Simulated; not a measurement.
# BaSrO2: the band gap up the ladder of functionals

The task here is to estimate one member of a computed series from the others.

Program: an electronic-structure code. PAW datasets, plane waves. No spin polarisation. The prototype was imposed, so other structures may be more stable.

### Starting point

The cell was relaxed beforehand with r2SCAN.

Space group R-3m (No. 166), trigonal; a = 3.776 Å, c = 18.620 Å in the conventional setting, 19.16 Å³ an atom. Near Sr stand 6 O at 2.62 Å; near Ba stand 6 O at 2.73 Å; near O stand 3 Sr at 2.62 Å and 3 Ba at 2.73 Å.

Structure file:

```xyz
4
Lattice="1.8879 1.0900 6.2067 -1.8879 1.0900 6.2067 0.0000 -2.1800 6.2067" Properties=species:S:1:pos:R:3 pbc="T T T"
Sr    1.8879    1.0900    6.2067
Ba    0.0000    0.0000    9.3100
O     0.0000    0.0000    4.7515
O     0.0000    0.0000   13.8685
```

The first run:

Input file input.yaml:

```yaml
crystal:
  lattice:
    - [1.8879223841, 1.0899924966, 6.2066652949]
    - [-1.8879223841, 1.0899924966, 6.2066652949]
    - [0.0, -2.1799849933, 6.2066652949]
  atoms:
    - { symbol: Sr, position: [1.0, 0.0, 0.0] }
    - { symbol: Ba, position: [0.5, 0.5, 0.5] }
    - { symbol: O, position: [0.2551846626, 0.2551846626, 0.2551846626] }
    - { symbol: O, position: [0.7448153374, 0.7448153374, 0.7448153374] }
kpoints:
  mp_grid: { grid: [8, 8, 8] }
  band_path:
    path:
      - [[0.0, 0.0, 0.0], [0.5, 0.5, 0.5], [0.8127725760786, 0.1872274239214, 0.5]]
      - [[0.5, -0.1872274239214, 0.1872274239214], [0.5, -3.29808110258e-17, -6.832030748651e-17], [0.0, 0.0, 0.0], [0.3436137119607, -0.3436137119607, -2.83854965312e-19]]
      - [[0.6563862880393, 4.717370869806e-18, 0.3436137119607], [0.5, -6.596162205161e-17, 0.5], [0.0, 0.0, 0.0]]
    npoints: 10
hamiltonian:
  xc: pbe
scf:
  occupations: { method: fermi_dirac, width: 0.02 }
  n_extra_bands: 5
output:
  forces: true
  stress: true
  eigenvalues: true
```

Launch:

```sh
$ dft run input.yaml --threads 2 --pin off --max-ram 2211MiB --backend cpu --events-out ev --progress --plain --runs-dir out
```

Among the steps run: PBE band path; Single point with r2SCAN; HSE06; Single point with PBE+SOC; Quasiparticle levels, G0W0@PBE; Single point with PBE0.

One table of the session follows, with a row left open; its other results are not shown here.

```
                     level  gap (eV)
                       PBE      2.65
                    r2SCAN      3.03
                     HSE06      4.00
                   PBE+SOC      2.60
G0W0@PBE (228 empty bands)         ?
                      PBE0      4.73
```

**Question.** Estimate the row for G0W0@PBE (228 empty bands).

The run gave: gap (eV): 3.89. In the column «gap (eV)» it lies between r2SCAN (3.03) and HSE06 (4.00).

Meshes: PBE 8×8×8, r2SCAN 8×8×8, HSE06 6×6×6, PBE+SOC 8×8×8, PBE0 6×6×6

PBE reaches 68 % of the G0W0@PBE value, and r2SCAN 78 %. PBE0 lies 0.73 eV above HSE06, which differs from it by screening the long-range exchange. G0W0 here is at a finite number of bands, screening cutoff and k mesh, not at the basis limit.

Limits of these values: Warnings in the runs' records: stress exchange threshold loose, stress scf threshold loose.

Timing: 6 timed runs behind this (inputs of 4 atoms) needed 6 s to 4.6 min of wall time each (median 1.7 min), on 2 threads of Arm Neoverse V1. Among them: PBE band structure, 6 s; r2SCAN single point, 11 s; PBE0 single point, 4.4 min; HSE06 single point, 4.6 min. This isn't a like-for-like benchmark. The hosts were shared, so the times are rough. The program was a development build.
